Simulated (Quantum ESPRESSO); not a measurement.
# Tuning the work function of Ti(0001), part 5 of 8

Aim: how a monolayer of each of several elements shifts the work function of Ti(0001).

Quantum ESPRESSO 7.5; plane-wave DFT, PBE, GBRV ultrasoft pseudopotentials.

So far. Step 7 (Self-consistent run, P overlayer): Inside the slab this potential holds the local part of the pseudopotentials, which can be repulsive at the nuclei; only its value in the vacuum has a meaning of its own. Step 8 (Projected density of states, P overlayer): The atomic orbitals miss 2.5 % of the occupied states, so charges and projections are rough.

## (9) Relaxing the ions, As overlayer

System of this step: Ti(0001), 4 layers, one monolayer of As on top sites. The cell holds 5 atoms: 4 Ti and 1 As. Its edges and angles: a = 2.950 Å, b = 2.950 Å, c = 26.027 Å, α = 90.0°, β = 90.0°, γ = 60.0°. It derives from Ti. Vacuum lies along c.

As.relax.in

```
&control
  prefix = 'As.relax'
  outdir = './out'
  pseudo_dir = './pseudo'
  nstep = 40
  forc_conv_thr = 0.001
  calculation = 'relax'
/
&system
  ibrav = 0
  nat = 5
  ntyp = 2
  ecutwfc = 40
  ecutrho = 200
  occupations = 'smearing'
  smearing = 'mv'
  degauss = 0.02
/
&electrons
  conv_thr = 1e-07
  mixing_beta = 0.4
  electron_maxstep = 120
  mixing_mode = 'local-TF'
/
&ions
/
ATOMIC_SPECIES
  Ti  47.8670  ti_pbe_v1.4.uspp.F.UPF
  As  74.9216  as_pbe_v1.uspp.F.UPF
CELL_PARAMETERS angstrom
  2.95000000000000 0.00000000000000 0.00000000000000
  1.47500000000000 2.55477494116409 0.00000000000000
  0.00000000000000 0.00000000000000 26.02690000000000
ATOMIC_POSITIONS crystal
  Ti  0.666666666700 0.666666666700 0.318900829526 0 0 0
  Ti  0.000000000000 0.000000000000 0.408896180490 0 0 0
  Ti  0.666666666700 0.666666666700 0.498891531454
  Ti  0.000000000000 0.000000000000 0.588886882418
  As  0.000000000000 0.000000000000 0.696083667283
K_POINTS automatic
  12 12 1 0 0 0
```

Run with:

```bash
$ OMP_NUM_THREADS=1 mpirun -n 4 pw.x -nk 4 -in As.relax.in > As.relax.out
```

What it wrote:

```text
[banner, memory and clock lines left out]
Program PWSCF v.7.5 starts
[...]
Message from routine setup:
[...]
number of electrons       =        53.00
     number of Kohn-Sham states=           32
     kinetic-energy cutoff     =      40.0000  Ry
     charge density cutoff     =     200.0000  Ry
[...]
number of k points=    19  Marzari-Vanderbilt smearing, width (Ry)=  0.0200
[...]
Dense  grid:    63437 G-vectors     FFT dimensions: (  25,  25, 225)
[...]
negative rho (up, down):  9.864E-03 0.000E+00
     Starting wfcs are   44 randomized atomic wfcs
[...]
negative rho (up, down):  2.221E-02 0.000E+00
[...]
estimated scf accuracy    <     374.88972677 Ry
[...]
negative rho (up, down):  6.585E-02 0.000E+00
[...]
estimated scf accuracy    <     210.43157638 Ry
[...]
negative rho (up, down):  1.788E-01 0.000E+00
[...]
estimated scf accuracy    <     121.38569889 Ry
[...]
negative rho (up, down):  6.684E-02 0.000E+00
[...]
estimated scf accuracy    <     336.14047998 Ry
[...]
negative rho (up, down):  1.053E-01 0.000E+00
[...]
estimated scf accuracy    <      82.87443636 Ry
[...]
negative rho (up, down):  1.009E-01 0.000E+00
[...]
estimated scf accuracy    <       5.02949578 Ry
[...]
negative rho (up, down):  7.080E-02 0.000E+00
[...]
estimated scf accuracy    <       3.17909527 Ry
[...]
negative rho (up, down):  6.954E-02 0.000E+00
[...]
estimated scf accuracy    <      31.99876579 Ry
[...]
negative rho (up, down):  5.498E-02 0.000E+00
[...]
estimated scf accuracy    <       9.43485310 Ry
[...]
negative rho (up, down):  5.436E-02 0.000E+00
[...]
estimated scf accuracy    <       4.69201757 Ry
[...]
negative rho (up, down):  5.072E-02 0.000E+00
[...]
estimated scf accuracy    <       9.12751108 Ry
[...]
negative rho (up, down):  2.791E-02 0.000E+00
[...]
estimated scf accuracy    <       0.45352678 Ry
[...]
negative rho (up, down):  1.329E-02 0.000E+00
[...]
estimated scf accuracy    <       1.19894757 Ry
[...]
negative rho (up, down):  8.294E-03 0.000E+00
[...]
estimated scf accuracy    <       0.47207758 Ry
[...]
negative rho (up, down):  3.782E-03 0.000E+00
[...]
estimated scf accuracy    <       0.12992191 Ry
[...]
negative rho (up, down):  2.141E-02 0.000E+00
[...]
estimated scf accuracy    <       0.19850804 Ry
[...]
negative rho (up, down):  2.157E-02 0.000E+00
[...]
estimated scf accuracy    <       0.10931270 Ry
[...]
negative rho (up, down):  1.555E-02 0.000E+00
[...]
estimated scf accuracy    <       0.11857952 Ry
[...]
negative rho (up, down):  1.484E-02 0.000E+00
[...]
estimated scf accuracy    <       0.03129105 Ry
[...]
negative rho (up, down):  1.083E-02 0.000E+00
[...]
estimated scf accuracy    <       0.01801145 Ry
[...]
negative rho (up, down):  1.775E-02 0.000E+00
[...]
estimated scf accuracy    <       0.01543648 Ry
[...]
negative rho (up, down):  1.906E-02 0.000E+00
[...]
estimated scf accuracy    <       0.09689248 Ry
[...]
negative rho (up, down):  1.245E-02 0.000E+00
[...]
estimated scf accuracy    <       0.00151119 Ry
[...]
negative rho (up, down):  1.042E-02 0.000E+00
[...]
estimated scf accuracy    <       0.00407369 Ry
[...]
negative rho (up, down):  7.327E-03 0.000E+00
[...]
estimated scf accuracy    <       0.00057279 Ry
[...]
negative rho (up, down):  6.506E-03 0.000E+00
[...]
estimated scf accuracy    <       0.00013585 Ry
[...]
negative rho (up, down):  5.728E-03 0.000E+00
[...]
estimated scf accuracy    <       0.00002113 Ry
[...]
negative rho (up, down):  5.492E-03 0.000E+00
[...]
estimated scf accuracy    <       0.00001320 Ry
[...]
negative rho (up, down):  5.511E-03 0.000E+00
[...]
estimated scf accuracy    <       0.00000177 Ry
[...]
negative rho (up, down):  5.563E-03 0.000E+00
[...]
estimated scf accuracy    <       0.00000051 Ry
[...]
negative rho (up, down):  5.572E-03 0.000E+00
[...]
estimated scf accuracy    <       0.00000021 Ry
[...]
negative rho (up, down):  5.497E-03 0.000E+00
[...]
the Fermi energy is     3.1880 ev
!    total energy              =    -517.15446663 Ry
     estimated scf accuracy    <       0.00000009 Ry
     smearing contrib. (-TS)   =      -0.00177096 Ry
     internal energy E=F+TS    =    -517.15269567 Ry
[...]
one-electron contribution =   -3874.83545025 Ry
     hartree contribution      =    1937.17343566 Ry
     xc contribution           =    -103.43178085 Ry
     ewald contribution        =    1523.94109977 Ry
     convergence has been achieved in  32 iterations
     negative rho (up, down):  5.497E-03 0.000E+00
[...]
Total force =     0.049147     Total SCF correction =     0.000793
[...]
negative rho (up, down):  5.385E-03 0.000E+00
[...]
negative rho (up, down):  5.443E-03 0.000E+00
[...]
estimated scf accuracy    <       0.26788197 Ry
[...]
negative rho (up, down):  5.627E-03 0.000E+00
[...]
estimated scf accuracy    <       0.02568546 Ry
[...]
negative rho (up, down):  5.724E-03 0.000E+00
[...]
estimated scf accuracy    <       0.02003769 Ry
[...]
negative rho (up, down):  5.782E-03 0.000E+00
[...]
estimated scf accuracy    <       0.00142098 Ry
[...]
negative rho (up, down):  5.754E-03 0.000E+00
[...]
estimated scf accuracy    <       0.00047119 Ry
[...]
negative rho (up, down):  5.783E-03 0.000E+00
[...]
estimated scf accuracy    <       0.00091331 Ry
[...]
negative rho (up, down):  5.788E-03 0.000E+00
[...]
estimated scf accuracy    <       0.00029799 Ry
[...]
negative rho (up, down):  5.764E-03 0.000E+00
[...]
estimated scf accuracy    <       0.00002698 Ry
[...]
negative rho (up, down):  5.666E-03 0.000E+00
[...]
estimated scf accuracy    <       0.00000559 Ry
[...]
negative rho (up, down):  5.629E-03 0.000E+00
[...]
estimated scf accuracy    <       0.00001238 Ry
[...]
negative rho (up, down):  5.566E-03 0.000E+00
[...]
estimated scf accuracy    <       0.00000385 Ry
[...]
negative rho (up, down):  5.479E-03 0.000E+00
[...]
estimated scf accuracy    <       0.00000072 Ry
[...]
negative rho (up, down):  5.435E-03 0.000E+00
[...]
estimated scf accuracy    <       0.00000128 Ry
[...]
negative rho (up, down):  5.395E-03 0.000E+00
[...]
estimated scf accuracy    <       0.00000092 Ry
[...]
negative rho (up, down):  5.857E-03 0.000E+00
[...]
Total force =     0.030141     Total SCF correction =     0.000050
[...]
negative rho (up, down):  5.491E-03 0.000E+00
[...]
negative rho (up, down):  5.537E-03 0.000E+00
[...]
estimated scf accuracy    <       1.45771817 Ry
[...]
negative rho (up, down):  5.998E-03 0.000E+00
[...]
estimated scf accuracy    <       0.13623482 Ry
[...]
negative rho (up, down):  6.314E-03 0.000E+00
[...]
estimated scf accuracy    <       0.09173153 Ry
[...]
negative rho (up, down):  6.631E-03 0.000E+00
[...]
estimated scf accuracy    <       0.01807065 Ry
[...]
negative rho (up, down):  6.592E-03 0.000E+00
[...]
estimated scf accuracy    <       0.00115019 Ry
[...]
negative rho (up, down):  6.647E-03 0.000E+00
[...]
estimated scf accuracy    <       0.00075168 Ry
[...]
negative rho (up, down):  6.614E-03 0.000E+00
[...]
estimated scf accuracy    <       0.00065015 Ry
[...]
negative rho (up, down):  6.469E-03 0.000E+00
[...]
estimated scf accuracy    <       0.00019732 Ry
[...]
negative rho (up, down):  6.260E-03 0.000E+00
[...]
estimated scf accuracy    <       0.00003903 Ry
[...]
negative rho (up, down):  6.124E-03 0.000E+00
[...]
estimated scf accuracy    <       0.00009199 Ry
[...]
negative rho (up, down):  5.881E-03 0.000E+00
[...]
estimated scf accuracy    <       0.00002233 Ry
[...]
negative rho (up, down):  5.745E-03 0.000E+00
[...]
estimated scf accuracy    <       0.00000237 Ry
[...]
negative rho (up, down):  5.587E-03 0.000E+00
[...]
estimated scf accuracy    <       0.00000464 Ry
[...]
negative rho (up, down):  5.560E-03 0.000E+00
[...]
estimated scf accuracy    <       0.00000272 Ry
[...]
negative rho (up, down):  5.518E-03 0.000E+00
[...]
estimated scf accuracy    <       0.00000071 Ry
[...]
negative rho (up, down):  5.511E-03 0.000E+00
[...]
estimated scf accuracy    <       0.00000019 Ry
[...]
negative rho (up, down):  5.515E-03 0.000E+00
[...]
the Fermi energy is     3.1450 ev
!    total energy              =    -517.16419590 Ry
     estimated scf accuracy    <          6.8E-09 Ry
     smearing contrib. (-TS)   =      -0.00064284 Ry
     internal energy E=F+TS    =    -517.16355306 Ry
[...]
one-electron contribution =   -3862.94011409 Ry
     hartree contribution      =    1931.19252173 Ry
     xc contribution           =    -103.46487756 Ry
     ewald contribution        =    1518.04891686 Ry
     convergence has been achieved in  17 iterations
     negative rho (up, down):  5.515E-03 0.000E+00
[...]
Total force =     0.012827     Total SCF correction =     0.000202
[...]
negative rho (up, down):  5.482E-03 0.000E+00
[...]
negative rho (up, down):  5.425E-03 0.000E+00
[...]
estimated scf accuracy    <       0.44631152 Ry
[...]
negative rho (up, down):  5.677E-03 0.000E+00
[...]
estimated scf accuracy    <       0.03080819 Ry
[...]
negative rho (up, down):  5.794E-03 0.000E+00
[...]
estimated scf accuracy    <       0.02864472 Ry
[...]
negative rho (up, down):  5.963E-03 0.000E+00
[...]
estimated scf accuracy    <       0.00424398 Ry
[...]
negative rho (up, down):  5.938E-03 0.000E+00
[...]
estimated scf accuracy    <       0.00036983 Ry
[...]
negative rho (up, down):  5.934E-03 0.000E+00
[...]
estimated scf accuracy    <       0.00010979 Ry
[...]
negative rho (up, down):  5.954E-03 0.000E+00
[...]
estimated scf accuracy    <       0.00050278 Ry
[...]
negative rho (up, down):  5.901E-03 0.000E+00
[...]
estimated scf accuracy    <       0.00009868 Ry
[...]
negative rho (up, down):  5.857E-03 0.000E+00
[...]
estimated scf accuracy    <       0.00002859 Ry
[...]
negative rho (up, down):  5.795E-03 0.000E+00
[...]
estimated scf accuracy    <       0.00001042 Ry
[...]
negative rho (up, down):  5.681E-03 0.000E+00
[...]
estimated scf accuracy    <       0.00000294 Ry
[...]
negative rho (up, down):  5.619E-03 0.000E+00
[...]
estimated scf accuracy    <       0.00000149 Ry
[...]
negative rho (up, down):  5.566E-03 0.000E+00
[...]
estimated scf accuracy    <       0.00000051 Ry
[...]
negative rho (up, down):  5.504E-03 0.000E+00
[...]
estimated scf accuracy    <       0.00000160 Ry
[...]
negative rho (up, down):  5.465E-03 0.000E+00
[...]
estimated scf accuracy    <       0.00000010 Ry
[...]
negative rho (up, down):  5.464E-03 0.000E+00
[...]
estimated scf accuracy    <       0.00000001 Ry
[...]
negative rho (up, down):  5.464E-03 0.000E+00
[...]
the Fermi energy is     3.1304 ev
!    total energy              =    -517.16555442 Ry
     estimated scf accuracy    <          4.1E-10 Ry
     smearing contrib. (-TS)   =       0.00002469 Ry
     internal energy E=F+TS    =    -517.16557912 Ry
[...]
one-electron contribution =   -3907.65364835 Ry
     hartree contribution      =    1953.53390422 Ry
     xc contribution           =    -103.49765974 Ry
     ewald contribution        =    1540.45182475 Ry
     convergence has been achieved in  19 iterations
     negative rho (up, down):  5.778E-03 0.000E+00
[...]
Total force =     0.005047     Total SCF correction =     0.000083
[...]
negative rho (up, down):  5.522E-03 0.000E+00
[...]
negative rho (up, down):  5.491E-03 0.000E+00
[...]
estimated scf accuracy    <       0.57472190 Ry
[...]
negative rho (up, down):  5.337E-03 0.000E+00
[...]
estimated scf accuracy    <       0.02595857 Ry
[...]
negative rho (up, down):  5.301E-03 0.000E+00
[...]
estimated scf accuracy    <       0.02460380 Ry
[...]
negative rho (up, down):  5.207E-03 0.000E+00
[...]
estimated scf accuracy    <       0.00366106 Ry
[...]
negative rho (up, down):  5.214E-03 0.000E+00
[...]
estimated scf accuracy    <       0.00085919 Ry
[...]
negative rho (up, down):  5.183E-03 0.000E+00
[...]
estimated scf accuracy    <       0.00016396 Ry
[...]
negative rho (up, down):  5.161E-03 0.000E+00
[...]
estimated scf accuracy    <       0.00077005 Ry
[...]
negative rho (up, down):  5.141E-03 0.000E+00
[...]
estimated scf accuracy    <       0.00021293 Ry
[...]
negative rho (up, down):  5.159E-03 0.000E+00
[...]
estimated scf accuracy    <       0.00003865 Ry
[...]
negative rho (up, down):  5.190E-03 0.000E+00
[...]
estimated scf accuracy    <       0.00000847 Ry
[...]
negative rho (up, down):  5.280E-03 0.000E+00
[...]
estimated scf accuracy    <       0.00001317 Ry
[...]
negative rho (up, down):  5.331E-03 0.000E+00
[...]
estimated scf accuracy    <       0.00000125 Ry
[...]
negative rho (up, down):  5.460E-03 0.000E+00
[...]
estimated scf accuracy    <       0.00000099 Ry
[...]
negative rho (up, down):  5.465E-03 0.000E+00
[...]
estimated scf accuracy    <       0.00000635 Ry
[...]
negative rho (up, down):  5.474E-03 0.000E+00
[...]
estimated scf accuracy    <       0.00000568 Ry
[...]
negative rho (up, down):  5.496E-03 0.000E+00
[...]
estimated scf accuracy    <       0.00000019 Ry
[...]
negative rho (up, down):  5.505E-03 0.000E+00
[...]
estimated scf accuracy    <       0.00000004 Ry
[...]
negative rho (up, down):  5.516E-03 0.000E+00
[...]
estimated scf accuracy    <       0.00000011 Ry
[...]
negative rho (up, down):  5.519E-03 0.000E+00
[...]
estimated scf accuracy    <          4.6E-09 Ry
[...]
negative rho (up, down):  5.516E-03 0.000E+00
[...]
estimated scf accuracy    <          2.3E-09 Ry
[...]
negative rho (up, down):  5.516E-03 0.000E+00
[...]
estimated scf accuracy    <          5.0E-09 Ry
[...]
negative rho (up, down):  5.515E-03 0.000E+00
[...]
estimated scf accuracy    <          2.7E-09 Ry
[...]
negative rho (up, down):  5.515E-03 0.000E+00
[...]
```

It took 14 min on 4 MPI ranks of Arm Neoverse V1, shared host; peak memory 0.61 GiB.

The steps of the relaxation:

```
step  energy less that of the first step (eV)  largest force (eV/Å)
   1                                   0.0000                0.9651
   2                                  -0.0315                0.8996
   3                                  -0.0622                0.8119
   4                                  -0.0996                0.6448
   5                                  -0.1324                0.2961
   6                                  -0.1369                0.2484
   7                                  -0.1383                0.1947
   8                                  -0.1401                0.1572
   9                                  -0.1426                0.1145
  10                                  -0.1455                0.1038
  11                                  -0.1473                0.1156
  12                                  -0.1477                0.1235
  13                                  -0.1483                0.1254
  14                                  -0.1493                0.1236
  15                                  -0.1509                0.1174
  16                                  -0.1530                0.1010
  17                                  -0.1554                0.0749
  18                                  -0.1567                0.0675
  19                                  -0.1569                0.0445
  20                                  -0.1570                0.0295
  21                                  -0.1571                0.0095
```

The atoms that moved most (Å):

```
atom     dx     dy      dz  length
 As5  0.000  0.000  -0.306   0.306
 Ti4  0.000  0.000  -0.039   0.039
 Ti3  0.000  0.000  -0.014   0.014
```

The relaxation lowers the energy by 31 meV an atom. On the free atoms the largest force ends at 0.010 eV/Å.

Numbers from this step:

| Property | Result |
| --- | --- |
| free energy | -7036.4021 eV |
| Fermi energy | 3.126 eV |

[end of part 5 of 8]

[Logs are printed without paths, hosts, clocks, repeated set-up lines and the standing remarks that a program may print on its own settings, such as how far it seeks lower states.]

[Hosts, paths, dates, database ids (printed as entryN), source tags and the programs' standing remarks are cut or masked in the printed files.]

[Maps of the electrostatic potential energy from the unnamed code leave out the sawtooth potential of an applied field or a dipole correction, so their vacuum need not be flat; planar profiles and work functions include it.]
